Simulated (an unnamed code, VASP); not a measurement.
# One calculation of TiO, two programs

Contents of POSCAR:

```
TiO
1.0
    3.0093900000      0.0000000000      0.0000000000
    0.0000000000      3.0093900000      0.0000000000
    0.0000000000      0.0000000000      3.6804200000
Ti O
1 1
Direct
    0.0000000000      0.0000000000      0.0000000000
    0.0000000000      0.0000000000      0.5000000000
```

INCAR.step1

```
SYSTEM = TiO
PREC = Accurate
ENCUT = 520
EDIFF = 1E-5
ISMEAR = -1
SIGMA = 0.05
LREAL = .False.
LASPH = .True.
NELM = 100
ALGO = Normal
ISIF = 2
LWAVE = .True.
LCHARG = .False.
NBANDS = 16
GGA = PE
```

The input INCAR.step2:

```
SYSTEM = TiO
PREC = Accurate
ENCUT = 520
EDIFF = 1E-7
ISMEAR = -1
SIGMA = 0.05
LREAL = .False.
LASPH = .True.
NELM = 100
ALGO = Normal
ISIF = 2
LWAVE = .False.
LCHARG = .False.
GGA = PE
LHFCALC = .True.
HFSCREEN = 0.2
AEXX = 0.3
PRECFOCK = Fast
NBANDS = 16
ISTART = 1
```

The input KPOINTS:

```
Automatic mesh
0
Gamma
  5 5 4
  0 0 0
```

input.yaml

```yaml
crystal:
  lattice:
    - [3.00939, 0.0, 0.0]
    - [0.0, 3.00939, 0.0]
    - [0.0, 0.0, 3.68042]
  atoms:
    - { symbol: Ti, position: [0.0, 0.0, 0.0] }
    - { symbol: O, position: [0.0, 0.0, 0.5] }
hamiltonian:
  xc: { exchange: pbe, correlation: pbe, exx: { coeff: 0.3, omega: 0.2 } }
  pseudopotentials: { kind: paw }
kpoints:
  mp_grid: { grid: [5, 5, 4] }
scf:
  occupations: { method: fermi_dirac, width: 0.05 }
output:
  forces: true
  stress: true
  eigenvalues: true
```

The cell was built by a generator and needn't be a form met in nature.

Alike in both runs: task single point; functional HSE(alpha, omega); k mesh 5 × 5 × 4; occupations fermi-dirac, width 0.05 eV; no spin polarisation.

```csv
,VASP,unnamed code
version,VASP 6.6.1,unnamed code
potentials or method,"VASP PAW PBE potentials, release 64 (Ti_sv, O)",unnamed-code PAW
plane-wave cutoff (eV),520,420
valence electrons in the cell,18,18
```

```csv
,VASP,unnamed code,unnamed code less VASP
gap on the k mesh at the Fermi level (eV),0.22,0.23,+0.008
least direct gap on the mesh (eV),1.07,1.07,+0.002
pressure (GPa),-4.5,-4.7,-0.15
largest component of the traceless stress (GPa),8.47,9.26,+0.789
```

Caveats: the k mesh is coarse (spacing up to 0.43 Å⁻¹), so the values aren't converged, least of all with exact exchange; the PAW data sets were made with another functional, which shifts forces and pressure a little (VASP); an odd mesh through Γ misses points on the zone boundary, where band edges often lie (VASP); odd divisions of the mesh miss points on the zone boundary, where band edges often lie, so the gap on the mesh can be too wide (unnamed code); the PAW data sets come from PBE, with cores solved anew for the run's functional, which leaves a small shift of forces and pressure (unnamed code); the thresholds are loose for stress (unnamed code).

Time and hardware:

|  | VASP | unnamed code |
| --- | --- | --- |
| wall time | not given | 22 s |
| run on | 1 core | 1 thread |
| processor | AMD EPYC 9R45 (Zen 5) | Intel Xeon at 2.3 GHz |
| launch command | `mpirun -np 1 vasp_std > vasp.out` | `dft run input.yaml --threads 1 --pin off --max-ram 3584MiB --backend cpu --events-out ev --progress --plain --runs-dir out` |

Each run was timed once on a host shared with other jobs, which can slow it. A run may also have computed things that aren't shown. The unnamed code was a development build.
